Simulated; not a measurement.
Elements on the sites of an ideal zinc blende lattice, at a guessed lattice constant:

```xyz
24
Lattice="-6.0237 -6.0237 0.0000 0.0000 6.0237 6.0237 -6.0237 6.0237 -6.0237" Properties=species:S:1:pos:R:3 pbc="T T T"
Be   -6.0237    6.0237    0.0000
Be   -6.0237    3.0118    3.0118
Zn   -3.0118   -3.0118    0.0000
Zn    0.0000    0.0000    0.0000
Zn   -6.0237    3.0119   -3.0118
Zn   -6.0237   -0.0001    0.0000
Zn   -3.0118    3.0118    0.0000
Cd   -9.0355    3.0119    0.0000
Te   -7.5296    4.5178   -4.5178
Te  -10.5415    1.5060   -4.5178
Te   -7.5296    1.5059   -1.5059
Te   -4.5178    4.5177   -1.5059
Te   -4.5178    1.5059    1.5059
Te   -1.5059    4.5178    1.5059
Te   -7.5296    7.5297   -1.5059
Te  -10.5415    4.5178   -1.5059
Te   -7.5296    4.5177    1.5059
Te   -4.5178    7.5295    1.5059
Te   -4.5178   -1.5059   -1.5059
Te   -1.5059    1.5059   -1.5059
Hg   -9.0355    0.0001   -3.0118
Hg   -3.0118    0.0000    3.0118
Hg    0.0000    3.0118    3.0118
Hg   -3.0118    6.0236    3.0118
```

Cell and atoms were relaxed without symmetry on coarser meshes and computed once more. Computed with DFT PBE, scalar-relativistic, plane waves, PAW.

Cutoff 420 eV; k points 5×5×3 on the computed 24-atom cell (Γ-centred); Gaussian smearing, width 0.02 eV; no spin polarisation.

The relaxation ran on 2×2×2 (shifted) k points with a smearing of 0.1 eV, from sites shaken by 0.02 Å.

What does the relaxation give?

A volume of 30.91 Å³/atom and a gap on the mesh of 0.46 eV. It lies 0.32 eV/atom below the elements' standard states (static lattices, no corrections for gases). The atoms leave their sites by 0.18 Å (root mean square) and 0.35 Å at most, and the cell stretches by up to 1.2 % at fixed volume.

```yaml
crystal:
  lattice:
    - [-6.32413, -6.19703, 0.03277]
    - [-0.02819, 6.19246, 6.27346]
    - [-6.32738, 6.23305, -6.28585]
  atoms:
    - { symbol: Be, position: [0.34145, 0.66888, 0.65739] }
    - { symbol: Be, position: [0.66010, 0.83111, 0.33185] }
    - { symbol: Zn, position: [0.50136, 0.99112, 0.99683] }
    - { symbol: Zn, position: [0.99755, 0.99855, 0.01571] }
    - { symbol: Zn, position: [0.33327, 0.16344, 0.67587] }
    - { symbol: Zn, position: [0.66205, 0.32825, 0.32903] }
    - { symbol: Zn, position: [0.17000, 0.33851, 0.34529] }
    - { symbol: Cd, position: [0.83328, 0.67338, 0.65913] }
    - { symbol: Te, position: [0.32229, 0.14609, 0.92305] }
    - { symbol: Te, position: [0.82898, 0.14955, 0.92031] }
    - { symbol: Te, position: [0.64911, 0.32597, 0.57552] }
    - { symbol: Te, position: [0.19091, 0.35433, 0.59111] }
    - { symbol: Te, position: [0.50437, 0.51478, 0.26477] }
    - { symbol: Te, position: [0.99500, 0.48825, 0.25792] }
    - { symbol: Te, position: [0.34588, 0.67961, 0.88646] }
    - { symbol: Te, position: [0.83642, 0.68218, 0.92020] }
    - { symbol: Te, position: [0.63711, 0.81937, 0.55965] }
    - { symbol: Te, position: [0.18997, 0.83141, 0.59646] }
    - { symbol: Te, position: [0.51979, 0.99447, 0.24474] }
    - { symbol: Te, position: [0.97546, 0.00249, 0.26315] }
    - { symbol: Hg, position: [0.83363, 0.16203, 0.65961] }
    - { symbol: Hg, position: [0.48952, 0.49460, 0.00474] }
    - { symbol: Hg, position: [0.00776, 0.50182, 0.99374] }
    - { symbol: Hg, position: [0.17216, 0.84147, 0.33524] }
```

Spin-orbit coupling is left out, which matters for the bands of heavy elements. An odd mesh misses points on the zone edge, so a gap read on it can be too wide.

Cost: 2 runs of about 38 core-minutes in all (earlier runs that led there not counted), on Arm Neoverse V2 (shared hosts).